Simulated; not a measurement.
# GdB6 in the CaB6-type structure

Method: PBE+U (U_eff = 6 eV on Gd 4f), scalar-relativistic; collinear spin; PAW, 420 eV, 6×6×6 k-mesh, Gaussian smearing of 0.05 eV; PAW files: the program's generated set soft_2.

```
CELL_PARAMETERS angstrom
4.11017 0.00000 0.00000
0.00000 4.11017 0.00000
0.00000 0.00000 4.11017
ATOMIC_POSITIONS crystal
Gd 0.00000 0.00000 0.00000
B 0.19915 0.50000 0.50000
B 0.80085 0.50000 0.50000
B 0.50000 0.50000 0.19915
B 0.50000 0.50000 0.80085
B 0.50000 0.19915 0.50000
B 0.50000 0.80085 0.50000
```

The start was a prototype's sites filled with these elements; the Crystallography Open Database holds the compound in this structure.

Magnetic state: ferromagnetic, site spin moments Gd 7.05 μB.

Cell and atoms are those of this level's equilibrium.

The cell has space group Pm-3m (read at 0.01 Å). In it the stress is 0.00, 0.00, 0.00, 0.00, 0.00, 0.00 GPa and the largest force component 0.001 eV/Å. Each change below starts from this cell, without further relaxation. Stress is in GPa, positive in compression, in the order xx, yy, zz, yz, xz, xy; energies are counted from the cell above and are free energies with the smearing's entropy, which match forces and stress in a metal.

Task: One atom was moved along a Cartesian axis, and these forces appeared. Which atom, and about how far?
| atom | Fx (eV/Å) | Fy | Fz |
| --- | --- | --- | --- |
| Gd1 | 0.000 | 0.142 | 0.013 |
| B2 | 0.033 | -0.015 | 0.031 |
| B3 | -0.033 | -0.015 | 0.031 |
| B4 | 0.000 | 0.561 | -0.183 |
| B5 | 0.000 | -2.636 | 0.868 |
| B6 | 0.000 | 0.716 | 0.056 |
| B7 | 0.000 | 1.247 | -0.816 |

Result: Atom 5 (B) is moved by 0.20 Å along y; the energy changes by 262.4 meV per cell.

Task: A single strain component, atoms carried along, gave the stress 4.67, 0.39, 0.39, 0.00, 0.00, 0.00. Which component, and about how large?

Result: An engineering strain of -1 % in xx; the energy changes by 10.0 meV per cell.

Task: All atoms and the cell are disturbed at random:
```
CELL_PARAMETERS angstrom
4.12752 0.03019 0.00896
0.03019 4.07684 0.01496
0.00896 0.01496 4.09661
ATOMIC_POSITIONS crystal
Gd 0.00176 0.01140 0.99577
B 0.20953 0.49306 0.50460
B 0.78857 0.49490 0.50618
B 0.50014 0.50032 0.20428
B 0.50994 0.50821 0.78636
B 0.49092 0.19370 0.50432
B 0.49913 0.79842 0.49850
```
Give the energy change, the stress and the forces.

Result: 341.3 meV per cell; stress 1.94, 5.76, 4.87, -1.18, -2.16, -3.01 GPa.
```
atom  Fx (eV/Å)      Fy      Fz
 Gd1     -0.005  -0.112   0.106
  B2     -2.621   0.514  -0.243
  B3      2.984  -0.211  -0.938
  B4      0.170  -0.006  -1.786
  B5     -0.928  -0.717   3.483
  B6      0.697   0.085  -0.283
  B7     -0.298   0.446  -0.339
```

These numbers lack spin–orbit coupling. The run wasn't fully tested for a lower electronic state. Site moments are of spin, integrated over atomic spheres. No antiparallel order was tried.

Time and hardware: 4 timed runs behind this (inputs of 7 atoms) took 5.7 to 26 s of wall time each, on 4 threads of Arm Neoverse V1. Launch command: `dft run input.yaml --threads 4 --pin off --max-ram 8192MiB --backend cpu --events-out ev --progress --plain --runs-dir out`. The hosts were shared, so the times are rough. The program was a development build.
